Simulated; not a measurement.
**Formation energy of EuI2 (fluorite structure)**

Computed with an electronic-structure code (plane waves, PAW, 420 eV cutoff): PBEsol, scalar-relativistic, collinear spin, 8×8×8 k-mesh, Gaussian smearing of 0.05 eV; PAW files: the program's generated set soft_2.

This is a trial structure; measured cells of the compound in the Crystallography Open Database are in space groups P21/c, Pnma.

It takes space group Fm-3m (No. 225, cubic). Conventional cell: a = 7.796 Å, b = 7.796 Å, c = 7.796 Å, α = 90.00°, β = 90.00°, γ = 90.00°. Eu (site symmetry m-3m) is surrounded by 8 I at 3.38 Å. Around I (site symmetry -43m) lie 4 Eu at 3.38 Å. (Neighbours are counted to 15 % beyond the shortest distance.)

The elements were computed in their standard states with the same datasets, cutoff and functional. The compound's run is ferromagnetic, with site spin moments Eu 6.93 μB. Total energies depend on the potentials used, so only differences within one code and one set of settings carry meaning.

Energy of the relaxed cell (3 atoms, smearing extrapolated to zero): -23533.658 eV. Elements, in eV/atom: Eu -8664.407, I -7432.288.

Task: What is the formation energy?

Result: [-23533.658 − (1 × -8664.407 + 2 × -7432.288)] / 3 = -1.56 eV/atom, or -150 kJ per mole of atoms.

The value is for 0 K, without zero-point energy. Uncorrected semilocal values for oxides, chalcogenides and halides often miss by tenths of an eV an atom. A negative value shows stability against the elements alone, not against other compounds or structures.

Formal charges Eu²⁺, I⁻ leave Eu²⁺ with an open 4f⁷ shell. A part-filled shell gives a gap only if something splits it: here on each such atom exchange fills one spin channel and leaves the other empty, so the half-filled shell acts almost as a closed one, and the gap is 0.52 eV.

Semilocal functionals without a U place occupied f levels too high and empty ones too low, so gaps that touch them come out too small. Spin–orbit coupling, which matters for such heavy elements, is left out. The run wasn't fully tested for a lower electronic state. Site moments are of spin, integrated over atomic spheres. Only parallel moments were tried, so the real magnetic order may be another.

Run time: the run behind this (3 atoms in its input, 3 SCF iterations) took 12 s of wall time on 4 threads (processor not recorded). The program was a development build.
